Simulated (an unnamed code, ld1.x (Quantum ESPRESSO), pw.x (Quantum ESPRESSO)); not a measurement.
**pw.x on fcc Al: one setting changed**

Potential: norm-conserving Troullier–Martins (Kleinman–Bylander form), ld1.x (Quantum ESPRESSO) 7.5, PBE; core [Ne], reference 3s2 3p0.5; waves: 3s (bound): rc 2.10 bohr; 3p (bound): rc 2.70 bohr; 3d channel at 0.35 Ry: rc 2.25 bohr; local part: the d channel; core correction: a·sin(br)/r model core inside 1.70 bohr.

The reference run (k-mesh 14³, cutoffs 50/200 Ry, Fermi–Dirac 0.01 Ry, mixing_beta 0.4, conv_thr 1e-9, no spin) gives -0.42 GPa at 16.527 Å³/atom, where all-electron LAPW gives -0.17 GPa. This run, with its own iteration cap, changes ecutwfc (ecutrho with it) to 8, a wrong or extreme entry chosen on purpose.

```
&control
  calculation='scf', prefix='x', pseudo_dir='./', outdir='./tmp', tstress=.true., disk_io='none'
/
&system
  ibrav=0, nat=1, ntyp=1, ecutwfc=8, ecutrho=32, nbnd=8,
  occupations='smearing', smearing='fd', degauss=0.01
/
&electrons
  conv_thr=1e-09, mixing_beta=0.4, electron_maxstep=70
/
ATOMIC_SPECIES
Al 1.0 Al.UPF
CELL_PARAMETERS angstrom
  0.00000000 2.02172157 2.02172157
  2.02172157 0.00000000 2.02172157
  2.02172157 2.02172157 0.00000000
ATOMIC_POSITIONS crystal
Al 0.0000 0.0000 0.0000
K_POINTS automatic
14 14 14 0 0 0
```

```bash
pw.x < Al.scf.in > Al.scf.out
```

Task: How does the run end?

Result: It converges in 6 iterations; the free energy moves by +190.5 meV/atom and the pressure by -2.77 GPa. The result is not a property of the crystal.

```
Message from routine setup:
     using ibrav=0 with symmetry is DISCOURAGED, use correct ibrav instead
     lattice parameter (alat)  =       5.4030  a.u.
     unit-cell volume          =     111.5297 (a.u.)^3
     number of electrons       =         3.00
     number of Kohn-Sham states=            8
     kinetic-energy cutoff     =       8.0000  Ry
     charge density cutoff     =      32.0000  Ry
     scf convergence threshold =      1.0E-09
     Exchange-correlation= PBE
     number of k points=   104  Fermi-Dirac smearing, width (Ry)=  0.0100
     iteration #  1     ecut=     8.00 Ry     beta= 0.40
     total energy              =      -4.37255119 Ry
     estimated scf accuracy    <       0.01475041 Ry
     iteration #  2     ecut=     8.00 Ry     beta= 0.40
     total energy              =      -4.37137464 Ry
     estimated scf accuracy    <       0.00491815 Ry
     iteration #  3     ecut=     8.00 Ry     beta= 0.40
     total energy              =      -4.37147715 Ry
     estimated scf accuracy    <       0.00000490 Ry
     iteration #  4     ecut=     8.00 Ry     beta= 0.40
     total energy              =      -4.37147731 Ry
     estimated scf accuracy    <       0.00000056 Ry
     iteration #  5     ecut=     8.00 Ry     beta= 0.40
     total energy              =      -4.37147732 Ry
     estimated scf accuracy    <          6.2E-09 Ry
     iteration #  6     ecut=     8.00 Ry     beta= 0.40
     the Fermi energy is     7.9900 ev
!    total energy              =      -4.37147732 Ry
     estimated scf accuracy    <          2.6E-10 Ry
     smearing contrib. (-TS)   =      -0.00203329 Ry
     The total energy is F=E-TS. E is the sum of the following terms:
     one-electron contribution =       2.91764371 Ry
     hartree contribution      =       0.00755780 Ry
     xc contribution           =      -1.89433695 Ry
     ewald contribution        =      -5.40030859 Ry
     convergence has been achieved in   6 iterations
          total   stress  (Ry/bohr**3)                   (kbar)     P=      -31.90
     Message from routine punch:
     Nothing written, as per user request (disk_io='none')
```

The run took about 1.2 s on one core of a shared host (Intel(R) Xeon(R) Platinum 8259CL CPU @ 2.50GHz, 96 threads, 755 GiB, load 43).
